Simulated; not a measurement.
Nd in place of Sm: SmSb and NdSb

All numbers below come from DFT PBE, scalar-relativistic, plane waves, PAW, and for the lanthanide a 4f-in-core norm-conserving potential. Settings: cutoffs of 660 to 690 eV as the potentials ask, Γ-centred meshes spaced at most about 0.3 Å⁻¹, and about 0.25 Å⁻¹ or finer for metals (2π included), Gaussian smearing. No spin polarisation.

The zero of energy is the elements' standard structures at the same level; no fitted shifts are applied.

SmSb in the rock salt type (Fm-3m (No. 225); COD) has a = 6.305 Å, 31.34 Å³/atom, shortest distance 3.15 Å (Sm–Sb), formation energy -1.19 eV/atom, no gap on its mesh:

```cif
data_structure
_symmetry_space_group_name_H-M 'Fm-3m'
_symmetry_Int_Tables_number 225
_cell_length_a 6.3055
_cell_length_b 6.3055
_cell_length_c 6.3055
_cell_angle_alpha 90.000
_cell_angle_beta 90.000
_cell_angle_gamma 90.000
_cell_volume 250.70
loop_
_atom_site_label
_atom_site_type_symbol
_atom_site_symmetry_multiplicity
_atom_site_Wyckoff_symbol
_atom_site_fract_x
_atom_site_fract_y
_atom_site_fract_z
_atom_site_occupancy
Sm1 Sm 4 b 0.50000 0.00000 0.00000 1
Sb1 Sb 4 a 0.00000 0.00000 0.00000 1
```

Problem. Predict cell, gap and energy of NdSb in the same type.

Solution. NdSb (COD) has a = 6.385 Å, 32.54 Å³/atom, shortest distance 3.19 Å (Nd–Sb), formation energy -1.20 eV/atom, no gap on its mesh. The volume per atom changes by +3.8 % and the formation energy by -0.01 eV/atom (from unrounded values). The covalent radius goes from 1.98 Å (Sm) to 2.01 Å (Nd), a change of +0.03 Å, and the nearest contact of that site goes from 3.15 Å (Sm–Sb) to 3.19 Å (Nd–Sb); the electronegativity goes from 1.17 to 1.14.

```
Nd Sb
1.0
     0.00000    3.19267    3.19267
     3.19267    0.00000    3.19267
     3.19267    3.19267    0.00000
Nd Sb
1 1
Direct
  0.00000 0.00000 0.00000
  0.50000 0.50000 0.50000
```

These runs have no spin–orbit coupling, which can matter for Sb. A negative formation energy doesn't yet make a cell stable against other compositions. Some types were kept out of the candidates beforehand, so the set may lack a known form.

The lanthanide is trivalent by construction, without f bands, f moments or other valences. The reference runs of the other elements, and any phases without the lanthanide, used 420 eV, which shifts energies against them by under 10 meV/atom. The lanthanide's reference is the lowest of its hcp, dhcp and fcc cells.
